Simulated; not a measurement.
Fluorite CdBr₂, relaxed with r2SCAN: space group Fm-3m (No. 225), cubic; a = 6.941 Å in the conventional setting, 27.86 Å³ an atom. Around Cd lie 8 Br at 3.01 Å; around Br lie 4 Cd at 3.01 Å. The cell was then strained (x, y and z are the cube axes), with the atoms relaxed again; stress is positive in compression. Values at 0 K without nuclear motion; spin polarisation is off, and the phase may be a hypothetical one.

- Uniaxial -0.53 % along z, other directions held: r2SCAN's stress changes by +0.59 GPa along the strain and +0.07 GPa across it.
- Isotropic +1.23 % on every length: the pressure changes by -1.52 GPa, and the HSE06 gap (X → Γ) goes from 1.408 to 1.302 eV.
- Uniaxial strain of +1.0 % along [111], atoms relaxed: the xy stress changes by +0.117 GPa.

Task: Estimate C₁₁, C₁₂ and the bulk modulus from the uniaxial step.

Result: With compression positive, C₁₁ ≈ −Δσ∥/ε = (-0.59)/(-0.0053) = 111 GPa and C₁₂ ≈ (-0.07)/(-0.0053) = 13 GPa; B = (C₁₁ + 2C₁₂)/3 = 46 GPa. A one-sided step carries third-order terms: it reads high by some per cent.

Task: What bulk modulus does the isotropic step give?

Result: Δ ln V = 3 ln(1.0123) = +0.0367, so B ≈ −ΔP/Δ ln V = 41 GPa, against 46 GPa from C₁₁ and C₁₂; one-sided steps of finite size carry third-order terms.

Task: Give the volume deformation potential of that gap and its pressure coefficient.

Result: a_V = ΔE_g/Δ ln V = (-0.106)/(+0.0367) = -2.89 eV; dE_g/dP = −a_V/B = +70 meV/GPa, with HSE06's gap and r2SCAN's modulus.

Task: Estimate C₄₄.

Result: A strain ε along [111] has ε_xy = ε/3 = +0.00333, an engineering shear of 2ε/3, so C₄₄ ≈ −Δσ_xy/(2ε/3) = -18 GPa. It is negative, so this structure is mechanically unstable against that shear.

The runs are scalar-relativistic, without spin-orbit coupling.

The meshes of the hybrids are coarse, so their gaps aren't converged to the digits shown.

Wall-clock times with 3 atoms in the input: r2SCAN single point (4 runs), 2.3 to 18 s each; HSE06 single point (2 runs), 58 s to 3.9 min each. They ran on 2 to 4 threads (processor not recorded). The times give a sense of scale, and aren't a controlled comparison. The program was a development build.
